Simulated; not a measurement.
Below is a relaxed structure of In₃SbO₄. The cell was found from a structure generator's guess, not taken from experiment.

Method: DFT PBE, scalar-relativistic, plane waves, PAW. Cutoff 420 eV, Γ-centred mesh, Gaussian smearing, no spin polarisation.

```
In Sb O
1.0
     3.28211    0.00000    0.00000
     0.00000    3.45081    0.00000
     0.00000    0.00000   11.01652
In Sb O
3 1 4
Direct
  0.50000 0.00000 0.12809
  0.00000 0.00000 0.88542
  0.00000 0.50000 0.36679
  0.50000 0.50000 0.63225
  0.50000 0.50000 0.81965
  0.50000 0.00000 0.32762
  0.00000 0.00000 0.67553
  0.00000 0.50000 0.16463
```

The zero of energy is the elements' standard structures at the same level (O₂ as a molecule); no fitted shifts are applied.

Task: Find its symmetry and describe it.

Result: Pmm2 (No. 25). Conventional cell: a = 3.282 Å, b = 3.451 Å, c = 11.017 Å. Around In on its first site lie 1 O at 2.20 Å and 4 O at 2.41 Å; In on its second site has 1 O at 2.31 Å and 4 O at 2.49 Å; Sb is surrounded by 1 O at 2.06 Å and 4 O at 2.43 Å; O on its first site has 1 Sb at 2.06 Å and 4 In at 2.49 Å; 4 more sites not described.

Task: How far does it lie from the elements in energy?

Result: −0.93 eV/atom.

Task: Is it a metal?

Result: Yes, bands cross the Fermi level on the 10×10×4 mesh.

Task: From what recipe could a structure generator have reached it?

Result: One such recipe: species swapped into a database cell of In3SnAu4 (Pmm2, No. 25). Other recipes can lead to the same cell.

The last run used a 10×10×4 mesh (in the run's order of axes) for its 8-atom cell and Gaussian smearing of 0.10 eV. These runs have no spin–orbit coupling, which can matter for Sb. Symmetry constrained the relaxation, so the result can be a saddle point. Another cell of the same search, in P1, lies 145 meV/atom lower, so this cell isn't the stable form at this level.

Timing: 4 of the runs behind this (PBE cell relaxation; inputs of 8 atoms) took 96 s to 11 min of wall time each, on 1 to 4 threads of Intel Xeon Platinum 8259CL (Skylake/Cascade Lake). Launch command of the longest: `dft run input.yaml --threads 1 --pin off --max-ram 2560MiB --backend cpu --events-out ev --progress --plain --runs-dir out`. The hosts were shared, and the program was a development build.
